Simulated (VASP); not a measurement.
The system is PrS.

```
Pr S
1.0
     0.00000    3.10300    3.10300
     3.10300    0.00000    3.10300
     3.10300    3.10300    0.00000
Pr S
1 1
Cartesian
  0.0000 0.0000 0.0000
  1.5515 1.5515 1.5515
```

The cell comes from a database or a generator and needn't be the stable form of this composition.

Base run:

```yaml
Program: VASP 6.6.1
Functional: PBE
Potentials_or_basis: VASP PAW PBE potentials, release 64 (Pr, S)
Cutoff: 520 eV
k_mesh: 5 × 5 × 5
Occupations: gaussian, width 0.05 eV
Spin: no spin polarisation
Hubbard_terms: Pr f U = 3 eV
```

Its results: band gap on the k mesh none (metal or under the smearing width); pressure 3.3 GPa.

The run is repeated on the same cell with these changes: spin from no spin polarisation to collinear spin, zero start; further incar settings from ALGO = Fast; EDIFF = 1e-06; NBANDS = 16 to ALGO = Fast; EDIFF = 1e-06; NBANDS = 20. What comes out?

Band gap on the k mesh none (metal or under the smearing width); pressure 6.8 GPa; net moment 3.00 μB per cell; site moments Pr +2.31; S -0.05 μB.

Caveats: U without spin polarisation on a metal has little footing (some runs); the magnetic or orbital state may not be the lowest (some runs); spin-orbit coupling is left out, which moves the levels of the heavy elements (some runs).

Run times: of two timed runs behind this (PBE+U single point; inputs of 2 atoms), the shorter took 3.7 min of wall time and the longer 5.1 min, on one MPI rank of Intel Xeon Platinum 8175M (Skylake/Cascade Lake). Launch command: `mpirun -np 1 vasp_std > vasp.out`. The hosts were shared, so the times are rough.
